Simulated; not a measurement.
## GeBr2, one cell by several methods

```
Ge Br
1.0
     0.00000    3.49951    3.49951
     3.49951    0.00000    3.49951
     3.49951    3.49951    0.00000
Ge Br
1 2
Direct
  0.00000 0.00000 0.00000
  0.25000 0.25000 0.25000
  0.75000 0.75000 0.75000
```

Atoms are numbered in the order listed.

The structure comes from a relaxation in the same program, started in the fluorite type, and has space group Fm-3m. Whether it is a known phase or the ground state wasn't checked.

Levels of theory: DFT, PBE, PAW with the program's default frozen-core files, scalar-relativistic; DFT, PBE, all-electron PAW with datasets made for the crystal, scalar-relativistic; DFT, PBE, all-electron LAPW, scalar-relativistic.

For PAW: a Γ-centred 11×11×11 k mesh, Fermi–Dirac smearing of 0.08 eV, cutoff 420 eV, no spin polarisation. The crystal-made all-electron datasets (AE datasets) take a cutoff of 180 eV at this cell. LAPW targets a basis error of 1 meV/atom. The runs share mesh, smearing and spin set-up. Plane-wave (PAW) pressures include the program's estimate of the Pulay term.

Stress and pressure are positive in compression.

Levels count from the top of the valence band.

| quantity | PAW | AE datasets | LAPW |
| --- | --- | --- | --- |
| pressure (GPa) | 0.01 | 0.02 | 0.02 |
| band gap (eV) | 1.787 | 1.788 | 1.788 |
| highest filled level at X (eV) | 0.000 | 0.000 | 0.000 |
| lowest empty level at X (eV) | 2.008 | 2.009 | 2.008 |
| highest filled level at Γ (eV) | -1.357 | -1.357 | -1.357 |
| lowest empty level at Γ (eV) | 2.198 | 2.200 | 2.200 |
| highest filled level at U (eV) | -0.121 | -0.121 | -0.121 |
| lowest empty level at U (eV) | 3.138 | 3.139 | 3.139 |

Timing: 3 timed runs behind this (inputs of 3 atoms) took 12 to 29 s of wall time each, on one thread (processor not recorded). The program was a development build.
